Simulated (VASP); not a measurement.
# SiO2 in VASP: notebook, part 2 of 3

VASP 6.6.1. Earlier steps stand in the parts before.

## Step 4: Single point, PBE

The input, INCAR:

```
PREC     = Accurate       # precision mode
ENCUT    = 520            # plane-wave cutoff, eV
EDIFF    = 1E-6           # SCF threshold, eV
ISMEAR   = -1             # smearing method
SIGMA    = 0.3102         # smearing width, eV
LREAL    = Auto         
LASPH    = T              # aspherical terms in the spheres
NELM     = 60             # most SCF steps
ALGO     = Normal         # electronic algorithm
ISIF     = 2              # what is computed and relaxed
LWAVE    = F              # write WAVECAR
LCHARG   = T              # write CHGCAR
GGA      = PE             # functional
LELF     = T              # ELF
LVHAR    = T            
ISYM     = 0            
NBANDS   = 72             # bands
```

The input, KPOINTS:

```
regular mesh
0
Gamma
  1 1 1
```

The input, POSCAR:

```
SiO2
1.0
    6.6801160000      0.0097880000     -0.1947280000
    0.0097880000      6.8389880000     -0.1197180000
   -0.1947280000     -0.1197180000      6.8867160000
Si O
7 14
Direct
    0.6012828285      0.4328446660      0.8053578658
    0.1983362982      0.6088006218      0.6586182766
    0.5588039377      0.7737903258      0.6655333839
    0.9671682544     -0.2128702915      0.0348257913
   -0.0864457090      0.2755104769      0.3606534905
    0.6886594564      0.9920241862      0.3902930555
    0.2441129902      0.9171641597      0.3144811973
    0.9796304995      0.0588404037     -0.0525281218
    0.1909344129     -0.1833877435      1.0935973637
   -0.0145442909      0.6692619182      0.8222812611
    0.2847429592      0.7415553280      0.4939779639
    0.4214969109      0.6957123312     -0.1641115244
    0.9260392115      0.4496528954      1.1971034248
    0.4757781286     -0.0110386474      0.2790201888
   -0.1757986120      0.8474547993      0.2226940506
    0.0392168757      0.0684751972      0.4378030599
    0.4174169881      0.3079251565      0.7351119110
    0.6510248306      0.0343697539      0.6355983667
    0.0655572123      0.4899646777      0.5016975313
    0.6542360165      0.5563726263      0.6041311837
    0.6848520831      0.2340707687      0.4348344495
```

Potentials or basis: VASP PAW PBE potentials, release 64 (Si, O).

On the command line:

```console
$ cat potpaw_PBE.64/Si/POTCAR potpaw_PBE.64/O/POTCAR > POTCAR
$ mpirun -np 1 vasp_gam > vasp.out
```

OUTCAR:

```text
PREC = Accurate
   ENCUT = 520
   EDIFF = 1E-6
   ISMEAR = -1
   LREAL = Auto
   LASPH = T
   NELM = 60
   ISIF = 2
   GGA = PE
   ISYM = 0

 ion  position               nearest neighbor table
   1  0.601  0.433  0.805-  17 1.54  20 1.70  12 2.17   3 2.56   2 3.08
   2  0.198  0.609  0.659-  19 1.57  11 1.61  10 1.90  12 1.95   3 2.66   1 3.08
   3  0.559  0.774  0.666-  12 1.64  20 1.67  18 1.91  11 2.13   1 2.56   6 2.64   2 2.66
   4  0.967  0.787  0.035-   9 1.54  10 1.66  15 1.69   8 1.98   7 2.72
   5  0.914  0.276  0.361-  21 1.67  13 1.67  16 1.73  19 1.98   6 2.48
   6  0.689  0.992  0.390-  14 1.58  21 1.67  18 1.74  15 1.78  16 2.40   5 2.48   3 2.64   7 3.03

   7  0.244  0.917  0.314-  14 1.66   9 1.67  11 1.76  16 1.93   4 2.72   6 3.03
   8  0.980  0.059  0.947-   4 1.98
   9  0.191  0.817  0.094-   4 1.54   7 1.67
  10  0.985  0.669  0.822-   4 1.66   2 1.90
  11  0.285  0.742  0.494-   2 1.61   7 1.76   3 2.13
  12  0.421  0.696  0.836-   3 1.64   2 1.95   1 2.17
  13  0.926  0.450  0.197-   5 1.67
  14  0.476  0.989  0.279-   6 1.58   7 1.66
  15  0.824  0.847  0.223-   4 1.69   6 1.78
  16  0.039  0.068  0.438-   5 1.73   7 1.93   6 2.40
  17  0.417  0.308  0.735-   1 1.54
  18  0.651  0.034  0.636-   6 1.74   3 1.91
  19  0.066  0.490  0.502-   2 1.57   5 1.98
  20  0.654  0.556  0.604-   3 1.67   1 1.70
  21  0.685  0.234  0.435-   5 1.67   6 1.67

IMPORTANT INFORMATION: All symmetrisations will be switched off!
NOSYMM: (Re-)initialisation of all symmetry stuff for point group C_1.

----------------------------------------------------------------------------------------

                                     Primitive cell

  volume of cell :     314.2660

  direct lattice vectors                    reciprocal lattice vectors
     6.680116000  0.009788000 -0.194728000     0.149821625 -0.000140310  0.004233900
     0.009788000  6.838988000 -0.119718000    -0.000140310  0.146265105  0.002538691
    -0.194728000 -0.119718000  6.886716000     0.004233900  0.002538691  0.145370941

  length of vectors
     6.682960764  6.840042768  6.890508592     0.149881503  0.146287203  0.145454740

  position of ions in fractional coordinates (direct lattice)
     0.601282828  0.432844666  0.805357866
     0.198336298  0.608800622  0.658618277
     0.558803938  0.773790326  0.665533384
     0.967168254  0.787129708  0.034825791
     0.913554291  0.275510477  0.360653490
     0.688659456  0.992024186  0.390293056
[... 13 lines left out ...]
     0.654236017  0.556372626  0.604131184
     0.684852083  0.234070769  0.434834450

  ion indices of the primitive-cell ions
   primitive index   ion index
                 1           1
                 2           2
                 3           3
                 4           4
                 5           5
                 6           6
[... 13 lines left out ...]
                20          20
                21          21

----------------------------------------------------------------------------------------

 KPOINTS: regular mesh

Automatic generation of k-mesh.
 Grid dimensions read from file:
 generate k-points for:    1    1    1

 Generating k-lattice:

  Cartesian coordinates                     Fractional coordinates (reciprocal lattice)
     0.149821625 -0.000140310  0.004233900     1.000000000  0.000000000  0.000000000
    -0.000140310  0.146265105  0.002538691    -0.000000000  1.000000000  0.000000000
     0.004233900  0.002538691  0.145370941     0.000000000  0.000000000  1.000000000

  Length of vectors
     0.149881503  0.146287203  0.145454740

  Shift w.r.t. Gamma in fractional coordinates (k-lattice)
     0.000000000  0.000000000  0.000000000

 Subroutine IBZKPT returns following result:
 ===========================================

 Found      1 irreducible k-points:

 Following reciprocal coordinates:
            Coordinates               Weight
  0.000000  0.000000  0.000000      1.000000
   k-points           NKPTS =      1   k-points in BZ     NKDIM =      1   number of bands    NBANDS=     72
   number of dos      NEDOS =    301   number of ions     NIONS =     21
   total plane-waves  NPLWV = 145800
   dimension x,y,z NGX =    50 NGY =   54 NGZ =   54
   dimension x,y,z NGXF=   100 NGYF=  108 NGZF=  108
   ions per type =               7  14
   NGX,Y,Z   is equivalent  to a cutoff of  12.44, 13.12, 13.03 a.u.
   NGXF,Y,Z  is equivalent  to a cutoff of  24.88, 26.25, 26.06 a.u.
 SYSTEM =  unknown system
   PREC   = accura    normal or accurate (medium, high low for compatibility)
   ISTART =      0    job   : 0-new  1-cont  2-samecut
   ICHARG =      2    charge: 1-file 2-atom 10-const
   ISPIN  =      1    spin polarized calculation?
   LNONCOLLINEAR =      F non collinear calculations
   LSORBIT =      F    spin-orbit coupling
   LASPH  =      T    aspherical Exc in radial PAW
   ENCUT  =  520.0 eV  38.22 Ry    6.18 a.u.  12.43 12.72 12.81*2*pi/ulx,y,z
   NELM   =     60;   NELMIN=  2; NELMDL= -5     # of ELM steps
   EDIFF  = 0.1E-05   stopping-criterion for ELM
   LREAL  =      T    real-space projection
   EDIFFG = 0.1E-04   stopping-criterion for IOM
   NSW    =      0    number of steps for IOM
   IBRION =     -1    ionic relax: 0-MD 1-quasi-New 2-CG
   NFREE  =      0    steps in history (QN), initial steepest desc. (CG)
   ISIF   =      2    stress and relaxation
   ISYM   =      0    0-nonsym 1-usesym 2-fastsym
   POTIM  = 0.5000    time-step for ionic-motion
   TEBEG  =    0.0;   TEEND  =   0.0 temperature during run
   PSTRESS=    0.0 pullay stress
   NELECT =     112.0000    total number of electrons
   NUPDOWN=      -1.0000    fix difference up-down
   EMIN   =  10.00;   EMAX   =-10.00  energy-range for DOS
   EFERMI =   0.00;   METHOD = LEGACY
   ISMEAR =    -1;   SIGMA  =   0.31  broadening in eV -4-tet -1-fermi 0-gaus
   EFERMI_NEDOS =   21; number of points for ismear=-14 and -15
   IALGO  =     38    algorithm
   IMIX   =      4    mixing-type and parameters
     AMIX     =   0.40;   BMIX     =  1.00
     AMIX_MAG =   1.60;   BMIX_MAG =  1.00
  volume/ion in A,a.u.               =      14.97       100.99
  Fermi-wavevector in a.u.,A,eV,Ry     =   1.160687  2.193380 18.329686  1.347194
  Thomas-Fermi vector in A             =   2.297267
   LORBIT       =      0    0 simple, 1 ext, 2 COOP (PROOUT), +10 PAW based schemes
   GGA     = PE    functional components
   LHFCALC =     F    Hartree Fock is set to
   AEXX    =    0.0000 exact exchange contribution
   IVDW    =     0    specifies the selected vdW correction
   LEPSILON=     F    determine dielectric tensor
   LRPA    =     F    only Hartree local field effects (RPA)
 non-spin polarized calculation
  energy-cutoff  :      520.00
  volume of cell :      314.27
 maximum number of plane-waves:      4230
 NGX is ok and might be reduce to    50
   NGX = 25   NGY = 25   NGZ = 25

 number of electron     112.0000011 magnetization

 Free energy of the ion-electron system (eV)
  ---------------------------------------------------
  ext. energy  EPLUGINS =         0.00000000
  ---------------------------------------------------
  free energy    TOTEN  =      -139.53246596 eV

  energy without entropy =     -138.01300784  energy(sigma->0) =     -138.77273690

 E-fermi :   1.7461     XC(G=0):  -8.5031

 val. band max:        1.5859152542   @ k =   0.0000   0.0000   0.0000
 cond. band min:       3.1789310144   @ k =   0.0000   0.0000   0.0000
 fundamental gap:      1.5930157602
 Fermi energy:         1.7461466455

 k-point     1 :       0.0000    0.0000    0.0000
  band No.  band energies     occupation
      1     -20.2301      2.00000
      2     -19.5352      2.00000
      3     -19.1442      2.00000
      4     -18.9374      2.00000
      5     -18.3490      2.00000
      6     -17.7935      2.00000
[... 60 lines left out ...]
     67       7.4649      0.00000
     68       7.8254      0.00000
 [bands above 68 left out]

------------------------ aborting loop because EDIFF is reached ----------------------------------------

  FORCE on cell =-STRESS in cart. coord.  units (eV):
  Direction    XX          YY          ZZ          XY          YZ          ZX
  --------------------------------------------------------------------------------------
  -------------------------------------------------------------------------------------
  Total        3.3063593    -11.2455210     -5.0122230     15.3256677     -7.6512230     11.5705206
  in kB       16.8563404    -57.3314372    -25.5531025     78.1326680    -39.0071398     58.9883367
  external PRESSURE =     -22.0093998 kB  Pullay stress =       0.0000000 kB

 VOLUME and BASIS-vectors are now :
 -----------------------------------------------------------------------------
  energy-cutoff  :      520.00
  volume of cell :      314.27
      direct lattice vectors                 reciprocal lattice vectors
     6.680116000  0.009788000 -0.194728000     0.149821625 -0.000140310  0.004233900
     0.009788000  6.838988000 -0.119718000    -0.000140310  0.146265105  0.002538691
    -0.194728000 -0.119718000  6.886716000     0.004233900  0.002538691  0.145370941

 POSITION                                       TOTAL-FORCE (eV/Angst)
 -----------------------------------------------------------------------------------
      3.86405      2.86969      5.37736         0.657539      0.170705      0.275694
      1.20262      4.08667      4.42421        -2.830961     -1.526733      4.418913
      3.61085      5.21774      4.38189         0.961915      1.868786     -0.790901
      6.46172      5.38847     -0.04273        -3.342014      3.093503     -2.451363
      6.03512      1.84998      2.27284         2.598997      5.675792      0.453813
      4.53403      6.74446      2.43497         1.657745     -0.023551     -0.087395
[... 13 lines left out ...]
      4.25818      3.73910      3.96647         0.544093      2.425485     -0.084513
      4.49251      1.55545      2.83320         3.711867      2.185574     -3.885335
 -----------------------------------------------------------------------------------
    total drift:                                0.001852     -0.004983     -0.011426

  FREE ENERGIE OF THE ION-ELECTRON SYSTEM (eV)
  ---------------------------------------------------
  free  energy   TOTEN  =      -139.5324659600 eV

  energy  without entropy=     -138.0130078424  energy(sigma->0) =     -138.77273690
```

It took 66 s on 1 thread of Intel Xeon Platinum 8259CL at 2.50GHz (Skylake/Cascade Lake), shared host; peak memory 0.33 GiB.

Results:

```
Free energy   : -139.5325 eV
Pressure      : -2.2 GPa
Largest force : 8.482 eV/Å
```

Forces on the atoms (eV/Å):
```
Si   0.658  0.171  0.276
Si  -2.831 -1.527  4.419
Si   0.962  1.869 -0.791
Si  -3.342  3.094 -2.451
Si   2.599  5.676  0.454
Si   1.658 -0.024 -0.087
Si  -0.176  0.149  0.581
O   -1.199 -2.093  0.819
O    3.948  0.338  4.640
O    1.238 -0.441 -0.747
O    2.586  4.347 -1.647
O   -1.017 -0.357 -0.484
O   -0.550 -2.167 -0.484
O   -4.212 -1.115 -0.499
O   -1.420  0.016  0.732
O    2.096 -0.024 -2.249
O   -2.284 -0.363  0.231
O   -1.213 -8.263  1.486
O   -1.757 -3.898 -0.228
O    0.544  2.425 -0.085
O    3.712  2.186 -3.885
```

Stress tensor (GPa, compression positive):
```
 1.69  7.81  5.90
 7.81 -5.73 -3.90
 5.90 -3.90 -2.56
```

Levels at points of the mesh, in eV from the Fermi level:
| k point | band 55 | band 56 | band 57 | band 58 | band 59 | band 60 |
| --- | --- | --- | --- | --- | --- | --- |
| (0.00, 0.00, 0.00) | -0.42 | -0.29 | -0.16 | 1.43 | 2.17 | 2.87 |

Caveat: the k points lie up to 0.94 Å⁻¹ apart; the atoms stand as in a frame of molecular dynamics.

(Continued in part 3 of 3.)
